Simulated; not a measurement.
An input:

```yaml
crystal:
  lattice:
    - [2.458416036, 0.0, 0.0]
    - [-1.229208018, 2.1290507403, 0.0]
    - [0.0, 0.0, 8.0625888343]
  atoms:
    - { symbol: Ni, position: [1.0, 0.0, 1.0], spin: -0.837 }
    - { symbol: Ni, position: [1.0, 0.0, 0.5], spin: -0.837 }
    - { symbol: Ni, position: [0.3333333333, 0.6666666667, 0.25], spin: -0.809 }
    - { symbol: Ni, position: [0.6666666667, 0.3333333333, 0.75], spin: -0.809 }
hamiltonian:
  xc: r2scan
  pseudopotentials:
    kind: paw
    paw:
      Ni: "pseudopotentials/Ni.paw"
basis:
  ecutwfc: 500
  fft_grid_basis: typed
kpoints:
  mp_grid: { grid: [19, 19, 5], shift: [0, 0, 0] }
magnetization:
  spin_polarized: true
scf:
  occupations: { method: fermi_dirac, width: 0.05 }
```

and its output:

```
Engine: dft, x86_64-unknown-linux-gnu
Pseudopotentials: kind: paw
Pseudopotential: Ni, paw, valence charge 18, recommended cutoff 500 eV (meta_gga) 
Functional definition: r2SCAN
  parameter k0 = 0.174
  parameter k1 = 0.065
  parameter a1 = 4.9479
  exchange = r2scan_x(k0 = k0, k1 = k1, a1 = a1)
  correlation = r2scan_c
Crystal: 4 atoms, lattice volume = 42.200 Å³
Basis set: ecut = 500 eV, 1091 PW (Γ), exchange–correlation on 72×72×240 points (64 copies of the dense FFT grid, shifted against one another)
Bands: 46, of which v1, the nominal top of the filled ones, is band 36 counted from 1 (35 counted from 0)
Symmetry: 24 space group operations
Space group: P63/mmc (ITA 194), of the structure as read, at distance tolerance 3.5e-5 Å
Magnetic group: BNS 194.263 (UNI 1493), of the structure as read, at distance tolerance 3.5e-5 Å
k-points: 120 of 1805
Non-local potential: Ni, projectors of the file, l = 0: 3, l = 1: 2, l = 2: 3, l = 3: 1
PAW form: soft (Blöchl's): semilocal exchange-correlation on the pseudo side does not see the compensation charge
PAW frozen core: Ni, regenerated for the run's functional (the file was generated under x = pbe(κ = 0.804, μ = 0.2195149727645171), c = pbe(β = 0.06672455060314922))
PAW one-centre angular grid: Ni, 590 points (default); XC on 160 Gauss nodes
Initial density: superposition of atomic densities (chi_scale 0.1, normalization cell)
Starting moments: Σ|m| = 3.292 μB on 4 of 4 sites
Initial wavefunctions: pseudopotential atomic-orbital guess
Functional: x = r2scan, c = r2scan; τ floored in thin density (d = 2e-4 eV/Å³)
iter 1 solved again at ethr=1.91e-3 eV; its pass at ethr=3.10e-3 eV (dr2=1.37e0 eV) is discarded
SCF iter   1: F=—  HF=-23377.668241 eV  |F-HF|=—  |Δ(HF+E_count)|=         —  Δρ=6.88e-2 (↑6.88e-2 ↓1.23e-2)  dr2=1.17e0  dr2_τ=2.05e-2  dr2_m=5.24e-1  M=-3.466 μB ∫|m|=3.761 μB  β_m=1.00  ethr=1.91e-3  ⟨swp⟩=3.9  Hψ=60509  notcnv=0
Mixer restart at iter 1: flushing history
spin=Collinear: Kerker preconditioning applied to the charge; magnetization (m = ρ↑ − ρ↓) channel mixes plain (no charge-response kernel on spin).
SCF iter   2: F=—  HF=-23377.106395 eV  |F-HF|=—  |Δ(HF+E_count)|=   5.62e-1  Δρ=1.45e-2 (↑1.45e-2 ↓1.07e-2)  dr2=5.24e-2  dr2_τ=2.70e-3  dr2_m=4.44e-3  M=-3.305 μB ∫|m|=3.790 μB  β_m=1.00  ethr=1.63e-3  ⟨swp⟩=5.0  Hψ=24568  notcnv=0  defer=59  κ⁻¹=1.0e0(r=1)
...
SCF iter  21: F=—  HF=-23381.114182 eV  |F-HF|=—  |Δ(HF+E_count)|=   6.14e-5  Δρ=1.26e-4 (↑1.26e-4 ↓3.97e-5)  dr2=3.90e-6  dr2_τ=1.64e-8  dr2_m=1.22e-6  M=-2.898 μB ∫|m|=3.563 μB  β_m=1.00  ethr=4.00e-9  ⟨swp⟩=3.1  Hψ=23845  notcnv=0  defer=650  κ⁻¹=6.3e-5(r=8)
SCF iter  22: F=—  HF=-23381.114196 eV  |F-HF|=—  |Δ(HF+E_count)|=   1.37e-5  Δρ=1.23e-4 (↑1.23e-4 ↓4.15e-5)  dr2=4.70e-6  dr2_τ=1.46e-8  dr2_m=9.28e-7  M=-2.898 μB ∫|m|=3.562 μB  β_m=1.00  ethr=4.00e-9  ⟨swp⟩=1.6  Hψ=13604  notcnv=0  defer=650  κ⁻¹=1.7e-4(r=8)
SCF iter  23: F=—  HF=-23381.114212 eV  |F-HF|=—  |Δ(HF+E_count)|=   1.64e-5  Δρ=1.56e-4 (↑1.56e-4 ↓4.63e-5)  dr2=8.91e-6  dr2_τ=1.16e-8  dr2_m=1.36e-6  M=-2.897 μB ∫|m|=3.562 μB  β_m=1.00  ethr=4.00e-9  ⟨swp⟩=2.0  Hψ=17946  notcnv=0  defer=650  κ⁻¹=2.2e-4(r=8)
SCF iter  24: F=—  HF=-23381.114269 eV  |F-HF|=—  |Δ(HF+E_count)|=   5.71e-5  Δρ=3.22e-5 (↑3.22e-5 ↓8.86e-6)  dr2=2.64e-7  dr2_τ=1.71e-9  dr2_m=1.10e-7  M=-2.894 μB ∫|m|=3.556 μB  β_m=1.00  ethr=4.00e-9  ⟨swp⟩=3.2  Hψ=24798  notcnv=0  defer=650  κ⁻¹=6.4e-5(r=8)
SCF iter  25: F=—  HF=-23381.114269 eV  |F-HF|=—  |Δ(HF+E_count)|=   6.22e-8  Δρ=2.07e-5 (↑2.07e-5 ↓7.55e-6)  dr2=9.34e-8  dr2_τ=7.90e-10  dr2_m=3.87e-8  M=-2.894 μB ∫|m|=3.556 μB  β_m=1.00  ethr=3.67e-10  ⟨swp⟩=2.1  Hψ=20061  notcnv=0  defer=650  κ⁻¹=4.1e-5(r=8)
SCF iter  26: F=—  HF=-23381.114273 eV  |F-HF|=—  |Δ(HF+E_count)|=   4.06e-6  Δρ=9.83e-6 (↑9.83e-6 ↓4.79e-6)  dr2=4.14e-8  dr2_τ=2.57e-10  dr2_m=7.42e-9  M=-2.894 μB ∫|m|=3.557 μB  β_m=1.00  ethr=1.30e-10  ⟨swp⟩=3.1  Hψ=26609  notcnv=0  defer=650  κ⁻¹=9.1e-5(r=8)
SCF iter  27: F=—  HF=-23381.114274 eV  |F-HF|=—  |Δ(HF+E_count)|=   3.50e-7  Δρ=6.41e-6 (↑6.41e-6 ↓3.58e-6)  dr2=1.36e-8  dr2_τ=8.01e-11  dr2_m=2.51e-9  M=-2.894 μB ∫|m|=3.557 μB  β_m=1.00  ethr=5.75e-11  ⟨swp⟩=2.0  Hψ=19964  notcnv=0  defer=650  κ⁻¹=1.9e-5(r=8)
SCF iter  28: F=—  HF=-23381.114274 eV  |F-HF|=—  |Δ(HF+E_count)|=   8.83e-8  Δρ=3.70e-6 (↑3.70e-6 ↓1.29e-6)  dr2=2.53e-9  dr2_τ=1.63e-11  dr2_m=1.75e-9  M=-2.894 μB ∫|m|=3.557 μB  β_m=1.00  ethr=1.90e-11  ⟨swp⟩=2.1  Hψ=19961  notcnv=0  defer=650  κ⁻¹=1.0e-5(r=8)
SCF iter  29: F=—  HF=-23381.114274 eV  |F-HF|=—  |Δ(HF+E_count)|=  9.75e-10  Δρ=2.61e-6 (↑2.61e-6 ↓9.84e-7)  dr2=2.15e-9  dr2_τ=9.29e-12  dr2_m=4.76e-10  M=-2.894 μB ∫|m|=3.557 μB  β_m=1.00  ethr=3.51e-12  ⟨swp⟩=2.0  Hψ=19938  notcnv=0  defer=650  κ⁻¹=3.4e-5(r=8)
SCF iter  30: F=-23381.114274 eV  HF=-23381.114274 eV  |F-HF|=1.12e-8  |Δ(HF+E_count)|=   3.28e-8  Δρ=4.87e-6 (↑4.87e-6 ↓1.40e-6)  dr2=1.37e-8  dr2_τ=2.78e-11  dr2_m=1.24e-9  M=-2.894 μB ∫|m|=3.557 μB  ethr=2.98e-12  ⟨swp⟩=2.3  Hψ=42647  notcnv=0
SCF 1 converged in 30 iterations: F = -23381.114274 eV  dr2 = 1.37e-8
this state was not tested for a lower state beside it, because the mixer in use, unlike msr1, does not test its closes by its own steps (another_mixer; see scf.mixing.algorithm and scf.lower_state_search)
SCF converged after 30 iterations
Magnetization: -2.8942 μB (34.5529 up, 37.4471 down)
Absolute magnetization: 3.5611 μB (∫|ρ↑−ρ↓|, with the PAW one-centre terms)
Spin contamination: 0.0874 ħ² per cell (⟨S²⟩ above its minimum at these occupations)
Per-site moments (μB) at R_I (Å): [(-0.8036725136839797, 1.014096614862613), (-0.8036725136839797, 1.014096614862613), (-0.7770349372328844, 1.014096614862613), (-0.7770349372328841, 1.014096614862613)]
Free energy (F): -23381.114274 eV
Harris-Foulkes:  -23381.114274 eV  (|F-HF|=1.12e-8)
Internal energy: -23381.071614 eV  (E = F + TS)
E sigma→0 (E₀):  -23381.092944 eV
Entropy (-TS):   -0.042660 eV (-10.665 meV/atom)
Fermi energy:    18.809125 eV
--- Per-component energies (eV) ---
  E_band       = -1195.310646
  E_kinetic    = 1128.889282
  E_local      = -13569.615199  (includes V_loc(G=0)·N_el)
  E_nonlocal   = 2560.919584
  E_hartree    = 5679.398246
  E_xc         = -315.699757
  E_vxc        = -468.724951  (∫ρ·V_xc dr)
  E_paw        = -6576.027845  (= ΣΔE_a)
  E_vpaw       = -2240.334042  (= ΣTr[D̂ρ^β])
  E_aug_tail   = 0.000953  (compensation charges beyond the density's cutoff)
  E_vtau       = 34.761222  (kinetic-family band-sum trace: ∫τ·v_τ [+ j·A + Jᵃ·Aᵃ] dr)
  E_ewald      = -12287.736603
  E_core_change = -1.200274  (= ΣΔE_core)
  E_smearing   = -0.042660  (= −TS)
  E_closure    = -0.000000  (closes the sum)
  Σ components = -23381.114274   (vs F -23381.114274, Δ=0.00e0)
```

Launched by

```sh
dft run input.yaml --threads 1 --pin off --max-ram 3584MiB --backend cpu --events-out ev --progress --plain --runs-dir out
```

On 1 thread of Intel(R) Xeon(R) Platinum 8259CL CPU @ 2.50GHz (Skylake/Cascade Lake) (shared host) this took about 230 s of wall time and 230 s of CPU time.
